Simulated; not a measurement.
## Cold compression of LiHg (CsCl type)

```
Li Hg
1.0
     3.33872    0.00000    0.00000
     0.00000    3.33872    0.00000
     0.00000    0.00000    3.33872
Li Hg
1 1
Direct
  0.00000 0.00000 0.00000
  0.50000 0.50000 0.50000
```

The cell comes from a relaxation on PAW files under the same functional, begun from a prototype that needn't be the stable phase.

Its volume is scaled at fixed shape and fractional positions.

All numbers are PBE results (scalar-relativistic) from the program, with a Γ-centred 12×12×12 k mesh, Fermi–Dirac smearing of 0.05 eV, no spin polarisation. Methods: LAPW: all electrons, basis error target 0.5 meV/atom; PAW: frozen-core files, cutoff 420 eV.

Energies are extrapolated to zero smearing and count from the unscaled cell; pressure is positive in compression; gaps take the mesh and a band path. No temperature or zero-point motion is included.

Spin–orbit coupling is left out, which matters for the heavy atoms.

```
V/V0  V (Å³/atom)  P LAPW (GPa)  ΔE LAPW (eV/atom)  P PAW − LAPW (GPa)  ΔE PAW − LAPW (meV/atom)
1.00        18.61         -0.01              0.000                0.01                       0.0
0.70        13.03          28.6                  ?                0.02                       0.5
0.50         9.30         134.4                  ?                0.07                       1.7
```

(1) Give the missing entry: row "0.70", column "ΔE LAPW (eV/atom)".

(2) What belongs in the row "0.50", column "ΔE LAPW (eV/atom)"?

(3) How do the Löwdin populations by LAPW change from the unscaled cell to the last row?

Results:

(1) 0.344.

(2) 1.918.

(3) Li 2s 0.99 → 1.09, Hg 6s 1.59 → 1.45, Hg 5d 9.96 → 9.91 electrons an atom. These are projections on the shells that the free atoms fill; 0.48 e a cell lies outside them at the start and 0.60 e at the end.

Cost: 6 timed runs behind this (inputs of 2 atoms) took 11 to 22 s of wall time each (median 17 s), on one thread of Arm Neoverse V1. Launch command: `dft run input.yaml --threads 1 --pin off --max-ram 2048MiB --backend cpu --events-out ev --progress --plain --runs-dir out`. The hosts were shared, and the program was a development build.
